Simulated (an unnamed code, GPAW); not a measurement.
CdI2: PBE in single-zeta orbitals, run from Python

These are simulated results from GPAW 26.7.0, not measurements. The cell was built from a prototype and was relaxed with r2SCAN+rVV10 in plane waves (unnamed code). Not every such cell is a known phase. All runs are without spin polarisation.

It is trigonal, R-3m (No. 166); conventional cell a = 4.251 Å, c = 20.679 Å, 35.95 Å³ an atom. Cd is surrounded by 6 I at 2.99 Å; I is surrounded by 3 Cd at 2.99 Å.

The basis is minimal: single zeta, one radial function for each shell that the log's basis lists. It describes the filled bands fairly and the empty ones poorly.

Input script:

```python
import json
from ase import Atoms
from gpaw import GPAW, PW, FermiDirac

atoms = Atoms(['Cd', 'I', 'I'],
              cell=[[2.125272, 1.227027, 6.892966], [-2.125272, 1.227027, 6.892966], [0.0, -2.454053, 6.892966]],
              scaled_positions=[[-0.0, -0.0, -0.0], [0.250336, 0.250336, 0.250336], [0.749664, 0.749664, 0.749664]],
              pbc=True)
calc = GPAW(mode='lcao', basis='sz(dzp)', h=0.2, xc='PBE', kpts={'size': (4, 4, 4), 'gamma': True},
            occupations=FermiDirac(0.02), maxiter=100, legacy_gpaw=True, txt='gpaw.txt')
atoms.calc = calc
res = {'energy': atoms.get_potential_energy(force_consistent=True)}
res['electrons'] = calc.get_number_of_electrons()
res['k'] = calc.get_ibz_k_points().tolist()
res['levels'] = [calc.get_eigenvalues(kpt=i).tolist() for i in range(len(res['k']))]
points = [[0.0, 0.0, 0.0], [0.5, 0.5, 0.5], [0.812208, 0.187792, 0.5], [0.5, -0.187792, 0.187792], [0.5, 0.0, 0.0], [0.343896, -0.343896, 0.0], [0.656104, 0.0, 0.343896], [0.5, 0.0, 0.5], [-0.005208, 0.15625, -0.161458], [0.0, 0.5, 0.5]]
bands = calc.fixed_density(kpts=points, symmetry='off', txt='bands.txt')
res['points'] = [bands.get_eigenvalues(kpt=i).tolist() for i in range(len(points))]
json.dump(res, open('results.json', 'w'))
print('free energy (eV):', round(res['energy'], 5))
```

Command: `python run.py`.

The log gpaw.txt, trimmed of paths, versions and times, then the last line on the terminal. An iter line gives the energy in eV and the logarithms of the changes of orbitals (plane waves alone) and density (c: converged):

```
___ ___ ___ _ _ _
 |   |   |_  | | | |

 | | | | | . | | | |

 |__ |  _|___|_____|  26.7.0
 |___|_|

Input parameters:
  basis: sz(dzp)
  h: 0.2
  kpts: {gamma: True,
         size: (4, 4, 4)}
  maxiter: 100
  mode: lcao
  occupations: {fixmagmom: False,
                name: fermi-dirac,
                width: 0.02}
  xc: PBE

System changes: positions, numbers, cell, pbc, initial_charges, initial_magmoms

Initialize ...

species:
  Cd:
    name:    Cadmium
    Z:       48.0
    valence: 12
    core:    36
    charge:  0.0  # [|e|]
    compensation charges:
      type: gauss
      rc: 0.38  # [Å]
      lmax: 2
    cutoffs:
      filter: 2.12  # [Å]
      core: 2.62  # [Å]
    projectors
    | kind |    occ | energy [eV] | rcut [Å] |

    |------|--------|-------------|----------|

    |   5s |  2.000 |      -5.655 |    1.191 |

    |   5p |  0.000 |      -1.186 |    1.228 |

    |   4d | 10.000 |     -11.739 |    1.164 |

    |    s |        |      21.556 |    1.191 |

    |    p |        |      26.026 |    1.228 |

    |    d |        |      15.473 |    1.164 |

    LCAO basis set for Cd:
      Name: sz(dzp)
      Number of radial functions: 3
      Number of spherical harmonics: 9
        l=0, rc=8.5781 Bohr: 5s-sz confined orbital
        l=1, rc=12.6406 Bohr: 5p-sz confined orbital
        l=2, rc=4.9062 Bohr: 4d-sz confined orbital
      Number of RI-basis functions 0

  I:
    name:    Iodine
    Z:       53.0
    valence: 7
    core:    46
    charge:  0.0  # [|e|]
    compensation charges:
      type: gauss
      rc: 0.37  # [Å]
      lmax: 2
    cutoffs:
      filter: 2.06  # [Å]
      core: 2.90  # [Å]
    projectors
    | kind |    occ | energy [eV] | rcut [Å] |

    |------|--------|-------------|----------|

    |   5s |  2.000 |     -17.382 |    1.164 |

    |   5p |  5.000 |      -7.088 |    1.164 |

    |    s |        |       9.829 |    1.164 |

    |    p |        |      20.123 |    1.164 |

    |    d |        |       0.000 |    1.164 |

    LCAO basis set for I:
      Name: sz(dzp)
      Number of radial functions: 2
      Number of spherical harmonics: 4
        l=0, rc=5.8750 Bohr: 5s-sz confined orbital
        l=1, rc=7.5156 Bohr: 5p-sz confined orbital
      Number of RI-basis functions 0

Reference energy: -539254.709669  # eV

Spin-paired calculation

Convergence criteria:
 Maximum [total energy] change in last 3 cyles: 0.0005 eV / valence electron
 Maximum integral of absolute [dens]ity change: 0.0001 electrons / valence electron
 Maximum integral of absolute [eigenst]ate change: 4e-08 eV^2 / valence electron
 Maximum number of scf [iter]ations: 100
 (Square brackets indicate name in SCF output, whereas a 'c' in
 the SCF output indicates the quantity has converged.)

Symmetries present (total): 4

  ( 1  0  0)  ( 0  1  0)  ( 0 -1  0)  (-1  0  0)
  ( 0  1  0)  ( 1  0  0)  (-1  0  0)  ( 0 -1  0)
  ( 0  0  1)  ( 0  0  1)  ( 0  0 -1)  ( 0  0 -1)

64 k-points: 4 x 4 x 4 Monkhorst-Pack grid + [1/8,1/8,1/8]
24 k-points in the irreducible part of the Brillouin zone
       k-points in crystal coordinates                weights
   0:     0.00000000    0.00000000    0.00000000          1/64
   1:     0.00000000    0.00000000    0.25000000          2/64
   2:     0.00000000    0.00000000    0.50000000          1/64
   3:     0.25000000   -0.25000000    0.00000000          2/64
   4:     0.25000000   -0.25000000    0.25000000          4/64
   5:     0.25000000   -0.25000000    0.50000000          2/64
   6:     0.25000000    0.00000000   -0.25000000          4/64
   7:     0.25000000    0.00000000    0.00000000          4/64
   8:     0.25000000    0.00000000    0.25000000          4/64
   9:     0.25000000    0.00000000    0.50000000          4/64
          ...
  23:     0.50000000    0.50000000    0.50000000          1/64

Wave functions: LCAO
  Diagonalizer: Serial LAPACK
  Atomic Correction: dense with blas
  Data-type: complex

Occupation numbers: Fermi-Dirac:
  width: 0.0200  # eV

Eigensolver
   LCAO using direct dense diagonalizer

Densities:
  Coarse grid: 20*20*20 grid
  Fine grid: 40*40*40 grid
  Total Charge: 0.000000

Density mixing:
  Method: separate
  Backend: msr1
  Linear mixing parameter: 0.05
  old densities: 10
  Width of damping distribution: 1.1
  Damping of long wavelength oscillations: 20

Hamiltonian:
  XC and Coulomb potentials evaluated on a 40*40*40 grid
  Using the PBE Exchange-Correlation functional
  Interpolation: tri-quintic (5. degree polynomial)
  Poisson solver: FastPoissonSolver using
    Stencil: 12*3+1=37 point O(h^6) finite-difference Laplacian
    FFT axes: [np.int64(0), np.int64(1), np.int64(2)]
    FST axes: []

XC parameters: PBE with 2 nearest neighbor stencil

Total number of cores used: 1

Number of atoms: 3
Number of atomic orbitals: 17
Number of bands in calculation: 17
Number of valence electrons: 26
Bands to converge: occupied
Positions:
   0 Cd     0.000000    0.000000    0.000000    ( 0.0000,  0.0000,  0.0000)
   1 I     -0.000000    0.000000    5.176673    ( 0.0000,  0.0000,  0.0000)
   2 I     -0.000000    0.000001   15.502225    ( 0.0000,  0.0000,  0.0000)

Unit cell:
           periodic     x           y           z      points  spacing
  1. axis:    yes    2.125272    1.227027    6.892966    20     0.1812
  2. axis:    yes   -2.125272    1.227027    6.892966    20     0.1812
  3. axis:    yes    0.000000   -2.454053    6.892966    20     0.1812

  Lengths:   7.316786   7.316786   7.316786
  Angles:   33.771629  33.771629  33.771623

Effective grid spacing dv^(1/3) = 0.2380

iter:   1    -3.295719        c
iter:   2    -3.258315        c -1.32
iter:   3    -3.071623        c -1.35
iter:   4    -3.066708        c -2.08
iter:   5    -3.066250c       c -2.58
iter:   6    -3.066232c       c -3.44
iter:   7    -3.066232c       c -4.50c

Converged after 7 iterations.

Energy contributions relative to reference atoms: (reference = -539254.709669)

Kinetic:        +59.622848
Potential:      -52.277241
External:        +0.000000
XC:             -11.205192
Entropy (-ST):   +0.000000
Local:           +0.793354
SIC:             +0.000000
--------------------------
Free energy:     -3.066232
Extrapolated:    -3.066232

Showing only first 2 kpts
 Kpt  Band  Eigenvalues  Occupancy
  0    11      2.77157    2.00000
  0    12      2.87592    2.00000
  0    13      5.53194    0.00000
  0    14      7.99781    0.00000

  1    11      2.65310    2.00000
  1    12      2.70274    2.00000
  1    13      6.38391    0.00000
  1    14      8.85556    0.00000

Fermi level: 4.52252

Gap: 2.624 eV
Transition (v -> c):
  (s=0, k=23, n=12, [0.50, 0.50, 0.50]) -> (s=0, k=0, n=13, [0.00, 0.00, 0.00])
Direct/indirect transitions are different
Direct gap: 2.656 eV
Transition at: (s=0, k=0, n=12, [0.00, 0.00, 0.00])

free energy (eV): -3.06623
```

The gap in the log is over the mesh alone; results.json adds the listed points. PBE in single-zeta orbitals gives a gap of 2.54 eV. On the same cell, plane-wave PBE (unnamed code, 8×8×8 k points and the special points) gives a gap of 2.07 eV and r2SCAN a gap of 2.50 eV; on shared hosts these took about 11 and 29 core-seconds on the 3-atom cell. Spin-orbit coupling, left out in all these runs, can cut or reorder the gap by tenths of an eV, up to about 1 eV with Pb or Bi.

No spin-orbit coupling is included; it can move band edges with weight on the heavy atoms by tenths of an eV.
